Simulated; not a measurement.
An ordered 4-atom cell of SrHfN2 on the wurtzite lattice (P3m1), relaxed with r2SCAN. Space group P3m1 (No. 156), trigonal; conventional cell a = 3.683 Å, c = 6.212 Å, 18.24 Å³ an atom. Around Sr lie 4 N at 2.37–2.74 Å; around Hf lie 4 N at 1.91–2.19 Å; around N lie 3 Hf at 2.19 Å and 1 Sr at 2.74 Å; around N lie 1 Hf at 1.91 Å and 3 Sr at 2.37 Å.

The axes x, y and z are those of this cell:
```
Sr Hf N
1.0
     3.68264    0.00000    0.00000
    -1.84132    3.18926    0.00000
     0.00000    0.00000    6.21177
Sr Hf N
1 1 2
Cartesian
  0.0000 2.1262 -0.0756
  1.8413 1.0631 3.1868
  0.0000 2.1262 2.6668
  1.8413 1.0631 5.0925
```

Unstrained: The PBE gap is indirect, 1.566 eV (H to Γ), below the direct gap of 2.113 eV at H. r2SCAN gives an indirect gap of 1.912 eV, from H to Γ; the least direct gap is 2.428 eV at H. With HSE06 the valence top lies at H and the conduction bottom at Γ, 2.461 eV higher; the smallest vertical gap, at H, is 3.120 eV. Meshes: PBE 12×12×4, r2SCAN 12×12×4, HSE06 6×6×4. Strains are changes of length per length, and xy shears are angles. After each strain the atoms were relaxed again with r2SCAN within the symmetry that the strain leaves, so tilts or polar shifts that break it weren't tested; points keep the names that they have in the unstrained zone. All values are calculated for a non-magnetic cell, which may be hypothetical.

(1) Estimate what xy shear, engineering strain (angle) -4.0 % does to the gap.

(2) Apply epitaxial -4.0 % in the xy plane, free normal strain +3.18 %. How far does the gap move, against the unstrained cell?

(3) For epitaxial -3.0 % in the xy plane, how far does the free direction move, and what happens to the gap?

(4) Estimate what uniaxial -3.0 % along x, other directions held does to the gap.

(5) Order the strained cells by their HSE06 gap, smallest first.
A. epitaxial -3.0 % in the xy plane
B. xy shear, engineering strain (angle) -4.0 %
C. uniaxial -3.0 % along x, other directions held
D. epitaxial -4.0 % in the xy plane

Answers

(1) PBE: the gap goes from 1.566 to 1.559 eV (-0.007 eV); the edges go from H → Γ to (1/3, 0.359, -1/2) → Γ. r2SCAN: the gap goes from 1.912 to 1.905 eV (-0.007 eV); the edges go from H → Γ to (1/3, 0.359, -1/2) → Γ. HSE06: the gap goes from 2.461 to 2.454 eV (-0.007 eV); the edges go from H → Γ to (1/3, 0.359, -1/2) → Γ. The r2SCAN energy rises by 3.1 meV an atom.

(2) PBE: the gap goes from 1.566 to 1.709 eV (+0.143 eV). r2SCAN: the gap goes from 1.912 to 2.064 eV (+0.152 eV). HSE06: the gap goes from 2.461 to 2.624 eV (+0.163 eV). The r2SCAN energy rises by 35.0 meV an atom.

(3) The normal strain at zero normal stress is +2.43 %, 0.81 of the in-plane strain with the sign turned. PBE: the gap goes from 1.566 to 1.661 eV (+0.095 eV). r2SCAN: the gap goes from 1.912 to 2.014 eV (+0.102 eV). HSE06: the gap goes from 2.461 to 2.571 eV (+0.110 eV).

(4) PBE: the gap goes from 1.566 to 1.623 eV (+0.057 eV); the edges go from H → Γ to (0.307, 0.344, -1/2) → Γ. r2SCAN: the gap goes from 1.912 to 1.972 eV (+0.060 eV); the edges go from H → Γ to (0.307, 0.344, -1/2) → Γ. HSE06: the gap goes from 2.461 to 2.527 eV (+0.066 eV); the edges go from H → Γ to (0.307, 0.344, -1/2) → Γ. The r2SCAN energy rises by 8.0 meV an atom.

(5) B (2.45 eV), C (2.53 eV), A (2.57 eV), D (2.62 eV).

No spin-orbit coupling is included; it can move band edges with weight on the heavy atoms by tenths of an eV.

Where an edge lies off the special points, it is a point of the mesh or the k point where a search put PBE's edge or least direct gap, reused for the other functionals, whose own edges may lie a little apart.

Coordinates of k points refer to the reciprocal vectors of the primitive cell of the runs.

The meshes of the hybrids are coarse, so their gaps aren't converged to the digits shown.

Wall time of the runs with 4 atoms in the input: PBE single point (5 runs), 4.2 to 19 s each; r2SCAN single point (5 runs), 8.2 to 34 s each; HSE06 single point (5 runs), 80 s to 2.7 min each. They ran on 4 threads of Intel Xeon Platinum 8259CL (Skylake/Cascade Lake). Launch command: `dft run input.yaml --threads 4 --pin off --max-ram 4608MiB --backend cpu --events-out ev --progress --plain --runs-dir out`. This isn't a like-for-like benchmark. The hosts were shared with other jobs. The program was a development build.
